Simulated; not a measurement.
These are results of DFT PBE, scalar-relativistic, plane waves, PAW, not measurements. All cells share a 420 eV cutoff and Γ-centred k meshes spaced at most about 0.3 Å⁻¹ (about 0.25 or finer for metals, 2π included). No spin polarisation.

All energies are static (0 K, no zero-point motion).

Task: Order these relaxed structures of Li2SiN3 by energy, lowest first, with the energy over the lowest of them.
A.

```
Li Si N
1.0
    -1.43899    4.08813    2.69667
     1.43899   -4.08813    2.69667
     1.43899    4.08813   -2.69667
Li Si N
2 1 3
Direct
  0.33659 0.99561 0.34098
  0.65463 0.99561 0.65902
  0.04623 0.04623 0.00000
  0.83726 0.74875 0.08851
  0.66024 0.74875 0.91149
  0.21505 0.71505 0.50000
```

B.

```
Li Si N
1.0
     2.90834   -4.36023    0.00000
     2.90834    4.36023    0.00000
    -2.39775    0.00000    4.96829
Li Si N
4 2 6
Direct
  0.81561 0.20108 0.51413
  0.20108 0.81561 0.01413
  0.48482 0.44650 0.93195
  0.44650 0.48482 0.43195
  0.89320 0.08740 0.99180
  0.08740 0.89320 0.49180
  0.44266 0.89664 0.59463
  0.89664 0.44266 0.09463
  0.07955 0.08296 0.78232
  0.08296 0.07955 0.28232
  0.51073 0.80885 0.81017
  0.80885 0.51073 0.31017
```

Result: B (0 meV/atom), A (54 meV/atom). Forms: B Cc; A Imm2. Counting N atoms around Li and Si (those within 1.25 times the shortest such distance or 1.15 times the sum of covalent radii, 1.27 where that leaves under three; a plus sign parts nearer from farther groups): B has Li 4, Si 4; A has Li 3+1, Si 4. B and A both hold N–N pairs. Both come from invented guesses.

In Imm2 an odd number of electrons in the primitive cell allows no gap without spin; a larger cell or a magnetic state could open one. Cells relaxed within their symmetry can be saddle points. Some types were kept out of the candidates beforehand, so the set may lack a known form.
